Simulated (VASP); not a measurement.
# ZrO2 (Fm-3m) in VASP: band structure with PBE

Aim: the band structure of ZrO2 with PBE.

Program: VASP 6.6.1. These are calculated values, not measurements. Logs are shortened: lines on timing, memory, paths and dates and some standing lists are left out, and cuts for length are marked.

## Step 1: Starting point

The structure is cubic, space group Fm-3m (No. 225). Conventional cell: a = 5.070 Å, b = 5.070 Å, c = 5.070 Å, α = 90.00°, β = 90.00°, γ = 90.00°. Around Zr (site symmetry m-3m) lie 8 O at 2.20 Å. O (site symmetry -43m) is surrounded by 4 Zr at 2.20 Å.

The cell was built by a generator and needn't be a form met in nature.

## Step 2: Band structure, PBE

File INCAR:

```
SYSTEM = ZrO2
PREC = Accurate ; ENCUT = 520
EDIFF = 1E-7 ; ISMEAR = 0
SIGMA = 0.02 ; LREAL = .False.
LASPH = .True. ; NELM = 80
ALGO = Normal ; ISIF = 2
LWAVE = .False. ; LCHARG = .False.
LMAXMIX = 4 ; GGA = PE
```

File KPOINTS:

```
regular mesh
0
Gamma
  10 10 10
  0 0 0
```

File POSCAR:

```
ZrO2
1.0
    0.0000000000      2.5350000000      2.5350000000
    2.5350000000      0.0000000000      2.5350000000
    2.5350000000      2.5350000000      0.0000000000
Zr O
1 2
Direct
    0.0000000000      0.0000000000      0.0000000000
    0.2500000000      0.2500000000      0.2500000000
    0.7500000000      0.7500000000      0.7500000000
```

File KPOINTS_OPT:

```
path GXWKGLUWLK,UX
10
line-mode
reciprocal
 0.0000000000  0.0000000000  0.0000000000  G
 0.5000000000  0.0000000000  0.5000000000  X

 0.5000000000  0.0000000000  0.5000000000  X
 0.5000000000  0.2500000000  0.7500000000  W

 0.5000000000  0.2500000000  0.7500000000  W
 0.3750000000  0.3750000000  0.7500000000  K

 0.3750000000  0.3750000000  0.7500000000  K
 0.0000000000  0.0000000000  0.0000000000  G

 0.0000000000  0.0000000000  0.0000000000  G
 0.5000000000  0.5000000000  0.5000000000  L

 0.5000000000  0.5000000000  0.5000000000  L
 0.6250000000  0.2500000000  0.6250000000  U

 0.6250000000  0.2500000000  0.6250000000  U
 0.5000000000  0.2500000000  0.7500000000  W

 0.5000000000  0.2500000000  0.7500000000  W
 0.5000000000  0.5000000000  0.5000000000  L

 0.5000000000  0.5000000000  0.5000000000  L
 0.3750000000  0.3750000000  0.7500000000  K

 0.6250000000  0.2500000000  0.6250000000  U
 0.5000000000  0.0000000000  0.5000000000  X
```

Potentials or basis: VASP PAW PBE potentials, release 64 (Zr_sv, O).

On the command line:

```console
cat potpaw_PBE.64/Zr_sv/POTCAR potpaw_PBE.64/O/POTCAR > POTCAR
mpirun -np 1 vasp_std > vasp.out
```

OUTCAR:

```text
SYSTEM = ZrO2
   PREC = Accurate
   ENCUT = 520
   EDIFF = 1E-7
   ISMEAR = 0
   LREAL = .False.
   LASPH = .True.
   NELM = 80
   ISIF = 2
   GGA = PE

 ion  position               nearest neighbor table
   1  0.000  0.000  0.000-   3 2.20   3 2.20   3 2.20   2 2.20   3 2.20   2 2.20   2 2.20   2 2.20

   2  0.250  0.250  0.250-   1 2.20   1 2.20   1 2.20   1 2.20
   3  0.750  0.750  0.750-   1 2.20   1 2.20   1 2.20   1 2.20

  LATTYP: Found a face centered cubic cell.
 ALAT       =     5.0700000000

  Lattice vectors:

 A1 = (   0.0000000000,   2.5350000000,   2.5350000000)
 A2 = (   2.5350000000,   0.0000000000,   2.5350000000)
 A3 = (   2.5350000000,   2.5350000000,   0.0000000000)

Analysis of symmetry for initial positions (statically):
=====================================================================
 Subroutine PRICEL returns:
 Original cell was already a primitive cell.

 Routine SETGRP: Setting up the symmetry group for a
 face centered cubic supercell.

 Subroutine GETGRP returns: Found 48 space group operations
 (whereof 48 operations were pure point group operations)
 out of a pool of 48 trial point group operations.

The static configuration has the point symmetry O_h .

Analysis of symmetry for dynamics (positions and initial velocities):
=====================================================================
 Subroutine PRICEL returns:
 Original cell was already a primitive cell.

 Routine SETGRP: Setting up the symmetry group for a
 face centered cubic supercell.

 Subroutine GETGRP returns: Found 48 space group operations
 (whereof 48 operations were pure point group operations)
 out of a pool of 48 trial point group operations.

The dynamic configuration has the point symmetry O_h .

 Subroutine INISYM returns: Found 48 space group operations
 (whereof 48 operations are pure point group operations),
 and found     1 'primitive' translations

----------------------------------------------------------------------------------------

                                     Primitive cell

  volume of cell :      32.5810

  direct lattice vectors                    reciprocal lattice vectors
     0.000000000  2.535000000  2.535000000    -0.197238659  0.197238659  0.197238659
     2.535000000  0.000000000  2.535000000     0.197238659 -0.197238659  0.197238659
     2.535000000  2.535000000  0.000000000     0.197238659  0.197238659 -0.197238659

  length of vectors
     3.585031381  3.585031381  3.585031381     0.341627378  0.341627378  0.341627378
[... 85 lines left out ...]
   EDIFFG = 0.1E-05   stopping-criterion for IOM
   NSW    =      0    number of steps for IOM
   IBRION =     -1    ionic relax: 0-MD 1-quasi-New 2-CG
   NFREE  =      0    steps in history (QN), initial steepest desc. (CG)
   ISIF   =      2    stress and relaxation
   ISYM   =      2    0-nonsym 1-usesym 2-fastsym
   POTIM  = 0.5000    time-step for ionic-motion
   TEBEG  =    0.0;   TEEND  =   0.0 temperature during run
   PSTRESS=    0.0 pullay stress
   NELECT =      24.0000    total number of electrons
   NUPDOWN=      -1.0000    fix difference up-down
   EMIN   =  10.00;   EMAX   =-10.00  energy-range for DOS
   EFERMI =   0.00;   METHOD = LEGACY
   ISMEAR =     0;   SIGMA  =   0.02  broadening in eV -4-tet -1-fermi 0-gaus
   EFERMI_NEDOS =   21; number of points for ismear=-14 and -15
   IALGO  =     38    algorithm
   IMIX   =      4    mixing-type and parameters
     AMIX     =   0.40;   BMIX     =  1.00
     AMIX_MAG =   1.60;   BMIX_MAG =  1.00
  volume/ion in A,a.u.               =      10.86        73.29
  Fermi-wavevector in a.u.,A,eV,Ry     =   1.478509  2.793977 29.742181  2.185989
  Thomas-Fermi vector in A             =   2.592781
   LORBIT       =      0    0 simple, 1 ext, 2 COOP (PROOUT), +10 PAW based schemes
   GGA     = PE    functional components
   LHFCALC =     F    Hartree Fock is set to
   AEXX    =    0.0000 exact exchange contribution
   IVDW    =     0    specifies the selected vdW correction
   LEPSILON=     F    determine dielectric tensor
   LRPA    =     F    only Hartree local field effects (RPA)
 non-spin polarized calculation
 Gauss-broadening in eV      SIGMA  =   0.02
  energy-cutoff  :      520.00
  volume of cell :       32.58
 maximum number of plane-waves:       899
   NGX = 13   NGY = 13   NGZ = 13

 number of electron      23.9999991 magnetization

 Free energy of the ion-electron system (eV)
  ---------------------------------------------------
  ext. energy  EPLUGINS =         0.00000000
  ---------------------------------------------------
  free energy    TOTEN  =       -28.54643585 eV

  energy without entropy =      -28.54643585  energy(sigma->0) =      -28.54643585

 E-fermi :   7.5610     XC(G=0): -11.8465

 val. band max:        7.3578974959   @ k =   0.5000   0.5000   0.0000
 cond. band min:      10.7430954337   @ k =   0.0000   0.0000   0.0000
 fundamental gap:      3.3851979378
 Fermi energy:         7.5610085664

 k-point     1 :       0.0000    0.0000    0.0000
  band No.  band energies     occupation
      1     -40.6745      2.00000
      2     -18.4962      2.00000
      3     -18.4962      2.00000
      4     -18.4962      2.00000
      5     -10.8958      2.00000
      6      -8.2942      2.00000
[... 433 lines left out ...]
      3     -18.6677      2.00000
      4     -18.6376      2.00000
      5      -9.3175      2.00000
      6      -9.1803      2.00000
[... 8 lines left out ...]
     15      14.3439      0.00000
     16      14.8117      0.00000

 [... further k-points ...]

------------------------ aborting loop because EDIFF is reached ----------------------------------------

  FORCE on cell =-STRESS in cart. coord.  units (eV):
  Direction    XX          YY          ZZ          XY          YZ          ZX
  --------------------------------------------------------------------------------------
  -------------------------------------------------------------------------------------
  Total        1.4444392      1.4444392      1.4444392      0.0000000      0.0000000      0.0000000
  in kB       71.0306758     71.0306758     71.0306758      0.0000000      0.0000000      0.0000000
  external PRESSURE =      71.0306758 kB  Pullay stress =       0.0000000 kB

 VOLUME and BASIS-vectors are now :
 -----------------------------------------------------------------------------
  energy-cutoff  :      520.00
  volume of cell :       32.58
      direct lattice vectors                 reciprocal lattice vectors
     0.000000000  2.535000000  2.535000000    -0.197238659  0.197238659  0.197238659
     2.535000000  0.000000000  2.535000000     0.197238659 -0.197238659  0.197238659
     2.535000000  2.535000000  0.000000000     0.197238659  0.197238659 -0.197238659

 POSITION                                       TOTAL-FORCE (eV/Angst)
 -----------------------------------------------------------------------------------
      0.00000      0.00000      0.00000        -0.000000     -0.000000      0.000000
      1.26750      1.26750      1.26750        -0.000000     -0.000000     -0.000000
      3.80250      3.80250      3.80250         0.000000      0.000000     -0.000000
 -----------------------------------------------------------------------------------
    total drift:                                0.000000      0.000000      0.000000

  FREE ENERGIE OF THE ION-ELECTRON SYSTEM (eV)
  ---------------------------------------------------
  free  energy   TOTEN  =       -28.5464358486 eV

  energy  without entropy=      -28.5464358486  energy(sigma->0) =      -28.54643585
```

Run time: 51 s. Hardware: 1 thread of Intel Xeon Platinum 8259CL at 2.50GHz (Skylake/Cascade Lake), shared host; peak memory 0.18 GiB.

Results:

```yaml
Free_energy: -28.5464 eV
Pressure: 7.1 GPa
Band_gap_on_the_k_mesh: 3.39 eV, indirect (least direct gap 3.84 eV)
Band_gap_along_the_path: 3.39 eV, indirect (least direct gap 3.84 eV)
```

Levels at the corners of the path, in eV from the valence-band top:
| point | band 10 | band 11 | band 12 | band 13 | band 14 | band 15 |
| --- | --- | --- | --- | --- | --- | --- |
| Γ | -0.54 | -0.54 | -0.54 | 3.39 | 3.39 | 6.67 |
| X | -1.53 | -1.53 | 0.00 | 3.84 | 4.80 | 5.94 |
| X | -1.53 | -1.53 | 0.00 | 3.84 | 4.80 | 5.94 |
| W | -2.40 | -1.39 | -0.20 | 4.50 | 4.64 | 6.39 |
| W | -2.40 | -1.39 | -0.20 | 4.50 | 4.64 | 6.39 |
| K | -2.24 | -1.22 | -0.34 | 4.07 | 4.81 | 6.27 |
| K | -2.24 | -1.22 | -0.34 | 4.07 | 4.81 | 6.27 |
| Γ | -0.54 | -0.54 | -0.54 | 3.39 | 3.39 | 6.67 |
| Γ | -0.54 | -0.54 | -0.54 | 3.39 | 3.39 | 6.67 |
| L | -2.48 | -1.65 | -1.65 | 4.04 | 4.04 | 6.19 |
| L | -2.48 | -1.65 | -1.65 | 4.04 | 4.04 | 6.19 |
| U | -2.24 | -1.22 | -0.34 | 4.07 | 4.81 | 6.27 |
| U | -2.24 | -1.22 | -0.34 | 4.07 | 4.81 | 6.27 |
| W | -2.40 | -1.39 | -0.20 | 4.50 | 4.64 | 6.39 |
| W | -2.40 | -1.39 | -0.20 | 4.50 | 4.64 | 6.39 |
| L | -2.48 | -1.65 | -1.65 | 4.04 | 4.04 | 6.19 |
| L | -2.48 | -1.65 | -1.65 | 4.04 | 4.04 | 6.19 |
| K | -2.24 | -1.22 | -0.34 | 4.07 | 4.81 | 6.27 |
| U | -2.24 | -1.22 | -0.34 | 4.07 | 4.81 | 6.27 |
| X | -1.53 | -1.53 | 0.00 | 3.84 | 4.80 | 5.94 |
